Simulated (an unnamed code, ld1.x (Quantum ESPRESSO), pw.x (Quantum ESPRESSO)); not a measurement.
## Equation-of-state test of one TM potential (niobium (Nb))

ld1.x (Quantum ESPRESSO) 7.5 input, shortened:

```
&input
   title='Nb', zed=41., rel=1, dft='PBE', iswitch=3,
   config='[Kr] 4d4 5s1 5p0'
 /
 &inputp
   pseudotype=2, tm=.true., lloc=1,
   nlcc=.true., new_core_ps=.true., rcore=1.15
 /
3
5S  1  0   1.00   0.00  2.90  2.90  0.0
4D  3  2   4.00   0.00  1.55  1.55  0.0
5P  2  1   0.00   0.00  3.45  3.45  0.0
 &test
   configts(1)='4d4 5s1 5p0'
 /
```

Atomic tests: cutoffs needed: 40 Ry and 50 Ry (the cutoffs (Ry, on a coarse ladder) from which the occupation-weighted sum of valence levels, in a spherical-Bessel basis at the reference potential, stays within 10 and 1 mRy of its value at 400 Ry); ghost test: no extra level below or beside the all-electron valence levels (s, d, p, f tested) (spherical-Bessel basis up to 400 Ry, 20 bohr box); configuration tests: 1 of 7 tests not solved or not reliable.

Crystal test: fcc Nb in pw.x 7.5, no spin, 13³ k-points, Fermi–Dirac smearing 0.01 Ry, cutoffs 60/240 Ry. The reference is all-electron LAPW (unnamed code) with the same functional, mesh and smearing; V0 and B0 come from Birch–Murnaghan fits to the pressures at five volumes. Errors are pseudo minus all-electron; Δ is the rms difference of the E(V) curves that follow from these fits, minima aligned, over ±6 % about the mean V0. Mesh and smearing are coarse, so the numbers serve the comparison and aren't converged zero-temperature values; the lattice is a test structure that the element need not adopt.

All-electron: a0 = 4.221 Å (V0 = 18.81 Å³/atom), B0 = 163.2 GPa.

Problem. How far does the potential miss the all-electron equation of state?

Solution. mean pressure error (GPa): +22.61. The pressure does not cross zero within the volumes sampled, so no fit is given. The largest radius (3.45 bohr) exceeds half the bond length (2.82 bohr), so the spheres overlap, which is one possible source of error among others. This is a poor potential for the solid. Atomic configuration tests: 1 of 7 tests not solved or not reliable.

| V (Å³/atom) | P all-electron (GPa) | P pseudo (GPa) |
| --- | --- | --- |
| 17.835 | 9.53 | 36.75 |
| 18.305 | 4.63 | 29.26 |
| 18.774 | 0.27 | 22.62 |
| 19.243 | -3.60 | 16.72 |
| 19.713 | -7.05 | 11.48 |

Problem. At the middle volume, how do free energy and pressure move when the wave cutoff is lowered (ecutrho kept at four times it)?

Solution.

| cutoff (Ry) | shift of F (meV/atom) | shift of P (GPa) |
| --- | --- | --- |
| 27 | +830.1 | -23.56 |
| 36 | +126.9 | -5.33 |
| 48 | +6.9 | -0.51 |

The run at the middle volume (84 k-points, 7 iterations) took about 6.1 s on one core of a shared host (Neoverse-V2, 96 threads, 742 GiB, load 61).
